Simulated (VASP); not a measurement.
Input of a VASP 6.6.1 run:

Contents of INCAR:

```
PREC = Accurate ; ENCUT = 600
EDIFF = 1E-7 ; ISMEAR = 0
SIGMA = 0.05 ; LREAL = F
LASPH = T ; NELM = 80
ALGO = Normal ; ISIF = 3
LWAVE = F ; LCHARG = F
GGA = PE ; IBRION = 2
NSW = 60 ; EDIFFG = -0.02
```

KPOINTS

```
regular mesh
0
Gamma
  9 9 5
```

The input POSCAR:

```
SiS2
1.0
    3.3854614900      0.0000000000      0.0000000000
   -1.6927307400      2.9318956500      0.0000000000
    0.0000000000      0.0000000000      6.1697547300
Si S
1 2
Direct
    0.0000000000      0.0000000000      0.0000000000
    0.3333333300      0.6666666700      0.2465124100
    0.6666666700      0.3333333300      0.7534875900
```

Potentials or basis: VASP PAW PBE potentials, release 64 (Si, S).

Launch:

```console
$ cat potpaw_PBE.64/Si/POTCAR potpaw_PBE.64/S/POTCAR > POTCAR
$ mpirun -np 1 vasp_std > vasp.out
```

Task: Predict the space group after relaxing (to 0.05 Å).

Result: P-3m1 (No. 164).

Task: Predict the band gap on the k mesh.

Result: 1.47 eV, indirect (least direct gap 2.02 eV).

Task: Predict the relaxed cell.

Result: a = 3.301 Å, b = 3.301 Å, c = 6.621 Å, α = 90.00°, β = 90.00°, γ = 120.00°.

Task: Estimate the relaxed volume.

Result: 20.83 Å³/atom.

Forces on the atoms (eV/Å):
```
Si   0.000  0.000  0.000
S    0.000  0.000 -0.012
S    0.000  0.000  0.012
```

Caveat: an odd mesh through Γ misses points on the zone boundary, where band edges often lie; this functional lacks dispersion, which binds the layers, so the pressure and a relaxed spacing across them are unreliable. As with any semilocal functional, this PBE gap is likely too small.

The PBE cell relaxation behind this (3 atoms in its input) took 14 min of wall time on one MPI rank of AMD EPYC 7R43 (Zen 3). The host was shared with other jobs, which can slow a run.
